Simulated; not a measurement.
Level of theory: DFT PBE, scalar-relativistic, plane waves, PAW. Settings: cutoff 420 eV, Γ-centred meshes spaced at most about 0.3 Å⁻¹, and about 0.25 Å⁻¹ or finer for metals (2π included), Gaussian smearing. No spin polarisation.

Each guess is relaxed in cell and atoms at zero pressure, on a coarse mesh first where it starts far from rest and then on a converged one. The steps can't lower the symmetry of the start, but it can rise. Energies are static (0 K, no zero-point motion).

Two unrelaxed guesses for Bi₂TeO₃:

A.

```
CELL_PARAMETERS angstrom
3.80545 0.00000 0.00000
0.00000 3.80545 0.00000
0.00000 0.00000 8.38348
ATOMIC_POSITIONS crystal
Bi 0.00000 0.50000 0.73761
Bi 0.50000 0.00000 0.26239
Te 0.00000 0.00000 0.00000
O 0.50000 0.50000 0.00000
O 0.00000 0.50000 0.37863
O 0.50000 0.00000 0.62137
```

B.

```
CELL_PARAMETERS angstrom
3.94060 0.00000 0.00000
-1.97030 3.41266 0.00000
0.00000 0.00000 9.57226
ATOMIC_POSITIONS crystal
Bi 0.33333 0.66667 0.67169
Bi 0.66667 0.33333 0.32831
Te 0.00000 0.00000 0.00000
O 0.00000 0.00000 0.50000
O 0.33333 0.66667 0.15693
O 0.66667 0.33333 0.84307
```

Problem. Where do they end, and which end is lower?

Solution. B ends lower, by 106 meV/atom. A: P-4m2 at 20.2 Å³/atom → P-4m2 at 17.9 Å³/atom; B: P-3m1 at 21.5 Å³/atom → P-3m1 at 24.3 Å³/atom. Counting O or Te atoms around Bi (for each partner element, those within 1.25 times its shortest distance or 1.15 times the sum of covalent radii, where it is the nearest in units of that sum or under 1.3; a plus sign parts groups by distance over the sum of covalent radii), the end of A has Bi 7 and the end of B has Bi 3+3. End of A. Conventional cell: a = 3.516 Å, c = 8.698 Å. Bi has 1 O at 2.32 Å, 4 O at 2.55 Å, 2 O at 3.39 Å and 2 Te at 3.39 Å; Te has 4 O at 2.49 Å; around O on a site of symmetry -4m2 lie 4 Te at 2.49 Å; 1 more site not described. End of B. Conventional cell: a = 3.567 Å, c = 13.258 Å. Bi is surrounded by 3 O at 2.27 Å and 3 O at 2.63 Å; Te has 6 Te at 3.57 Å; O on a site of symmetry -3m is surrounded by 6 Bi at 2.63 Å; 1 more site not described.

Ends held by symmetry can be saddle points. Weakly bound directions are ill-defined at this level, which has no dispersion term (P-3m1), and this can change margins and order among such cells. These runs have no spin–orbit coupling, which can matter for Bi and Te.
